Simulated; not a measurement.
## Two states of MnO2

```yaml
crystal:
  lattice:
    - [4.48481, 0.00000, 0.00000]
    - [0.00000, 4.48481, 0.00000]
    - [0.00000, 0.00000, 2.94809]
  atoms:
    - { symbol: Mn, position: [0.00000, 0.00000, 0.00000] }
    - { symbol: Mn, position: [0.50000, 0.50000, 0.50000] }
    - { symbol: O, position: [0.30400, 0.30400, 0.00000] }
    - { symbol: O, position: [0.69600, 0.69600, 0.00000] }
    - { symbol: O, position: [0.80400, 0.19600, 0.50000] }
    - { symbol: O, position: [0.19600, 0.80400, 0.50000] }
```

The numbers come from plane-wave PAW DFT: PBE, with U_eff = 4.27 eV on Mn d (all-electron-ortho-atomic projectors), 420 eV, 5×5×8 Γ-centred k points, gaussian occupations (width 0.014 eV). Nothing was relaxed.

State A: Mn1 up, Mn2 up (collinear spin). State B: Mn1 up, Mn2 down (collinear spin).

**Question.** Compare the two self-consistent states.

**Answer.** State A is lower by 4.3 meV an atom at zero smearing. So small a gap isn't resolved on this mesh where a state is a metal.

| state | free energy (meV/atom) | largest moment in a small sphere (μB) | net moment (μB/cell) | gap on mesh (eV) | pressure (GPa) | largest force (eV/Å) |
| --- | --- | --- | --- | --- | --- | --- |
| A | 0.0 | 2.89 | 6.07 | metal | -1.2 | 0.27 |
| B | 4.4 | 2.72 | 0.00 | 0.09 | -5.3 | 0.36 |

Origin: a known structure type with other elements, at an estimated volume, so it need not be a known compound. Caveats: another magnetic order, which this cell may not hold, can open a gap; an odd or shifted mesh can miss the band edges, so this level's true gap may be smaller.

Cost: of two timed runs behind this (inputs of 6 atoms), the shorter needed 34 s of wall time and the longer 35 s, on one thread of AMD EPYC 9R45 (Zen 5). Launch command: `dft run input.yaml --threads 1 --pin off --max-ram 2560MiB --backend cpu --events-out ev --progress --plain --runs-dir out`. The hosts were shared, so the times are rough. The program was a development build.
